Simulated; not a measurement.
Theory: DFT PBE, scalar-relativistic, plane waves, PAW. All cells share a 420 eV cutoff and Γ-centred k meshes spaced about 0.3 Å⁻¹ or finer (0.25 for metals, 2π included). No spin polarisation.

All energies are static (0 K, no zero-point motion).

Two forms of ReP4Au3 were relaxed alike.

A. Space group P-4m2 (No. 115), tetragonal, a = 3.794 Å, c = 11.631 Å. Around Re lie 4 P at 2.28 Å; P on its first site is surrounded by 4 Au at 2.41–2.42 Å; around P on its second site lie 2 Re at 2.28 Å and 2 Au at 2.47 Å; Au on a site of symmetry 2mm is surrounded by 4 P at 2.41–2.47 Å; Au on a site of symmetry -4m2 has 4 P at 2.42 Å.

B. Space group P-43m (No. 215), cubic, a = 5.796 Å. Re has 4 P at 2.34 Å and 6 Au at 2.90 Å; P has 1 Re at 2.34 Å and 3 Au at 2.46 Å; Au has 4 P at 2.46 Å and 2 Re at 2.90 Å.

Problem. Which form is favoured at zero pressure, and by what margin per atom?

Solution. B is lower, by 117 meV/atom. A has Re and Au ordered on zinc blende sites, space group P-4m2 (No. 115), 20.9 Å³/atom and no gap on its mesh; B has space group P-43m (No. 215), 24.3 Å³/atom and no gap. The lower one is the more open, so pressure narrows the difference. Even the lower one lies +0.06 eV/atom against the reference forms of the elements (uncorrected), so neither is stable at this level. Both come from trial cells of a structure search.

Spin–orbit coupling, which can matter for Au and Re, is left out. Trial moments fell under 0.15 μB along the way in P-4m2 and P-43m; another start might hold them. With atoms moved at random, B came back. A had no clear such test and can be a saddle point.

Wall time of the runs, where recorded: PBE single point (2 runs, 8 atoms), 9 to 9.3 s each on one thread; PBE cell relaxation (2 runs, 8 atoms), 23 to 74 s each on one thread; PBE phonon run, 73 s on 3 threads. They ran on AMD EPYC 9R45 (Zen 5). The times give a sense of scale, and aren't a controlled comparison. The hosts were shared with other jobs. The program was a development build.
